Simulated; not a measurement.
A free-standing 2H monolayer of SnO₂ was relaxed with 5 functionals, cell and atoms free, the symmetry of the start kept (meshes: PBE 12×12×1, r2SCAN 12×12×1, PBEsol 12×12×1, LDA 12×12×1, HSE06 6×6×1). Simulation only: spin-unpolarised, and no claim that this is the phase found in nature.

The PBEsol result:
```cif
data_structure
_symmetry_space_group_name_H-M 'P 1'
_symmetry_Int_Tables_number 1
_cell_length_a 3.0647
_cell_length_b 3.0647
_cell_length_c 28.8864
_cell_angle_alpha 90.000
_cell_angle_beta 90.000
_cell_angle_gamma 120.000
_cell_volume 234.96
loop_
_atom_site_label
_atom_site_type_symbol
_atom_site_fract_x
_atom_site_fract_y
_atom_site_fract_z
_atom_site_occupancy
Sn1 Sn 0.33333 0.66667 0.31157 1
O1 O 0.66667 0.33333 0.35384 1
O2 O 0.66667 0.33333 0.26929 1
```
Two periodic directions, a and b.

The sheet's in-plane cell has a = 3.065 Å, b = 3.065 Å (γ = 120.0°), and its outermost atoms lie 2.44 Å apart along the normal. Around Sn lie 6 O at 2.15 Å; around O lie 3 Sn at 2.15 Å.

(1) How does the cell change with HSE06?

(2) What lattice does LDA give?

(3) Held at the r2SCAN cell, what mean stress do LDA and PBE find, and does its sign point to their own minimum?

Results:

(1) a = 3.055 Å; the area differs by -0.7 % from PBEsol's. Sn is surrounded by 6 O at 2.13 Å; O is surrounded by 3 Sn at 2.13 Å.

(2) a = 3.040 Å; the area differs by -1.6 % from PBEsol's. Sn has 6 O at 2.13 Å; O has 3 Sn at 2.13 Å.

(3) Yes. LDA -1.69 N/m, and its relaxed area is -1.5 % from r2SCAN's; PBE +3.22 N/m, and its relaxed area is +2.6 % from r2SCAN's. Compression counts positive, so a positive stress asks for a larger cell.

Timing: 7 timed runs behind this (inputs of 3 atoms) needed 10 s to 1.8 min of wall time each (median 13 s), on one thread of AMD EPYC 7R13 (Zen 3), plus one NVIDIA H100 GPU for 5 of the runs. Of these: LDA single point, 10 s on one thread; LDA relaxation, 12 s on one NVIDIA H100 GPU, with one thread; r2SCAN relaxation, 20 s on one NVIDIA H100 GPU, with one thread; HSE06 relaxation, 1.8 min on one NVIDIA H100 GPU, with one thread. This isn't a like-for-like benchmark. The hosts were shared, and the program was a development build.
